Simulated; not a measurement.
## Computed properties of ZrTiO4 (anatase sites, I-4m2)

All numbers come from a plane-wave code. Non-magnetic throughout. Whether this structure exists isn't addressed.

Structure: ZrTiO4 on the sites of the anatase structure (relaxed group I-4m2), at its r2SCAN minimum. Space group I-4m2 (No. 119), tetragonal; conventional cell a = 3.895 Å, c = 10.171 Å, 12.86 Å³ an atom. Zr has 6 O at 2.03–2.18 Å; Ti has 6 O at 1.97–1.98 Å; O has 1 Ti at 1.97 Å and 2 Zr at 2.03 Å; O has 2 Ti at 1.98 Å and 1 Zr at 2.18 Å.

Relaxed lattice by functional, symmetry kept:
```csv
functional,k mesh,a (Å),c (Å),volume (Å³/atom)
PBE,8×8×8,3.917,10.249,13.10
r2SCAN,8×8×8,3.895,10.171,12.86
PBEsol,8×8×8,3.884,10.136,12.74
```

On this one geometry the levels give:
```tsv
level	k mesh	gap (eV)	kind	edges	least direct gap (eV)
PBE	10×10×10	2.26	indirect	X → Γ	2.55
PBE+SOC	10×10×10	2.26	indirect	X → Γ	2.55
r2SCAN	10×10×10	2.62	indirect	X → Γ	2.93
HSE06	6×6×6	3.73	indirect	X → Γ	4.06
PBE0	6×6×6	4.48	indirect	X → Γ	4.81
```
PBE: smearing of 0.02 eV; the others have fixed occupations.
Wave cutoffs: 420 eV, 500 eV (r2SCAN).

HSE06 gives an indirect gap of 3.73 eV, from X to Γ; the least direct gap is 4.06 eV at M. Spin-orbit coupling changes the PBE gap by 0.00 eV, to 2.26 eV.

r2SCAN covers 24 % of the step from PBE to HSE06. For gaps to 0.1 eV, spin-orbit coupling (up to 0.01 eV here) can be left out. All these functionals give a gap of the same kind, indirect.

On the PBEsol cell (a = 3.884 Å, c = 10.136 Å), with PBEsol: One optical level at Γ is imaginary (145i cm⁻¹, printed negative), so this structure is unstable at this level. The clamped-ion dielectric constant comes out as 5.81 along x and y, 5.11 along z. Born charges, averaged over directions: Zr +5.31, Ti +6.39, O -3.06 to -2.80 e. The program notes that the ground state's band table doesn't vouch for all the bands that the response reads.

Only the levels marked +SOC include spin-orbit coupling.

Time and hardware: 9 timed runs behind this took 16 s to 1.9 min of wall time each (median 35 s), on 2 threads of AMD EPYC 7R13 (Zen 3), plus one NVIDIA H100 GPU for 4 of the runs. Of these: PBE band structure (6 atoms), 16 s on 2 threads; r2SCAN single point (6 atoms), 26 s on 2 threads; PBE relaxation (6 atoms), 35 s on 2 threads; r2SCAN relaxation (6 atoms), 45 s on 2 threads; PBE0 single point (6 atoms), 1.7 min on one NVIDIA H100 GPU, with 2 threads; PBEsol phonon run, 1.9 min on one NVIDIA H100 GPU, with 2 threads. Each time covers all that its run computed. The hosts were shared, so the times are rough. The program was a development build.
